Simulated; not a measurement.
The system is MnBr2.

```
Mn Br
1.0
     0.00000    3.34348    3.34348
     3.34348    0.00000    3.34348
     3.34348    3.34348    0.00000
Mn Br
1 2
Direct
  0.00000 0.00000 0.00000
  0.25000 0.25000 0.25000
  0.75000 0.75000 0.75000
```

The cell comes from a database or a generator and needn't be the stable form of this composition.

Base run:

- Program: an electronic-structure code
- Functional: r2SCAN
- Potentials or basis: built-in PAW
- Cutoff: 500 eV
- Density cutoff: 2000 eV
- k mesh: 5 × 5 × 5
- Occupations: gaussian, width 0.05 eV
- Spin: collinear spin, ferromagnetic start
- Starting moments: [4.0, 0.0, 0.0] μB
- Hubbard terms: Mn d U = 2 eV

Its results: band gap on the k mesh 2.14 eV, indirect (least direct gap 3.00 eV); pressure 2.7 GPa; net moment 5.00 μB per cell; site moments Mn +4.69; Br +0.06 μB.

Task: The run is repeated on the same cell with these changes: functional from r2SCAN to PBEsol; cutoff from 500 eV to 420 eV; density cutoff from 2000 eV to 1680 eV; hubbard terms from Mn d U = 2 eV to Mn d U = 4 eV. What comes out?

Result: Band gap on the k mesh 1.34 eV, indirect (least direct gap 2.32 eV); pressure 1.1 GPa; net moment 5.00 μB per cell; site moments Mn +4.67; Br +0.04 μB.

Several settings changed at once, so the effect can't be laid on one alone.

Caveats: the magnetic or orbital state may not be the lowest; odd divisions of the mesh miss points on the zone boundary, where band edges often lie, so the gap on the mesh can be too wide; the PAW data sets come from PBE, with cores solved anew for the run's functional, which leaves a small shift of forces and pressure.

A k mesh can miss the band edges.

Not every run made on this cell is shown here.

Wall-clock times with 3 atoms in the input: PBEsol+U single point, 3.1 s; r2SCAN+U single point, 8.1 s. They ran on 2 threads of Arm Neoverse V1. Launch command: `dft run input.yaml --threads 2 --pin off --max-ram 5632MiB --backend cpu --events-out ev --progress --plain --runs-dir out`. The times give a sense of scale, and aren't a controlled comparison. The hosts were shared with other jobs. The program was a development build.
